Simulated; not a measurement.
What a trial cell of RbRhW relaxes into

Computed with DFT PBE, scalar-relativistic, plane waves, PAW. Cutoff 420 eV, Γ-centred k mesh, Gaussian smearing, no spin polarisation in the final step.

RbRhW was placed on the sites of a reported RbLiS cell (P4/nmm, No. 129), with Rh in place of Li, W in place of S, at a guessed volume.

```
CELL_PARAMETERS angstrom
4.30092 0.00000 0.00000
0.00000 4.30092 0.00000
0.00000 0.00000 7.05316
ATOMIC_POSITIONS crystal
Rb 0.00000 0.50000 0.65760
Rb 0.50000 0.00000 0.34240
Rh 0.00000 0.00000 0.00000
Rh 0.50000 0.50000 0.00000
W 0.00000 0.50000 0.17980
W 0.50000 0.00000 0.82020
```

Cell and atoms relax at zero pressure; the relaxation can't lower the symmetry of the start. After a coarse first stage the cell is made exact in the group found at 0.06 Å.

Energies over the elements count from the elements' standard structures at the same level, with no empirical corrections.

(1) Describe the relaxed structure.

(2) What are its volume, energy, density and gap?

Results:

(1) It keeps P4/nmm (No. 129). Conventional cell: a = 4.484 Å, c = 9.622 Å. Around Rb lie 4 W at 3.77 Å, 4 Rh at 3.84 Å and 1 W at 4.20 Å (next Rb at 4.48 Å); Rh has 4 W at 2.49 Å; W is coordinated by 4 Rh at 2.49 Å.

```
Rb Rh W
1.0
     4.48402    0.00000    0.00000
     0.00000    4.48402    0.00000
     0.00000    0.00000    9.62158
Rb Rh W
2 2 2
Direct
  0.00000 0.50000 0.67598
  0.50000 0.00000 0.32402
  0.00000 0.00000 0.00000
  0.50000 0.50000 0.00000
  0.00000 0.50000 0.11204
  0.50000 0.00000 0.88796
```

(2) The volume per atom is 32.24 Å³ and the density is 6.39 g/cm³. The energy over the elements is 0.97 eV/atom. The gap on the 8×8×4 mesh is 0 eV (a metal).

The final run used a 8×8×4 mesh on its 6-atom cell and 0.10 eV smearing. The k mesh leaves about 4 meV/atom of noise in metals. Spin–orbit coupling is left out. A structure relaxed within its symmetry needn't be a true minimum.

Cost: 3 runs of about 4.5 core-minutes in all, on Arm Neoverse V2 (shared hosts).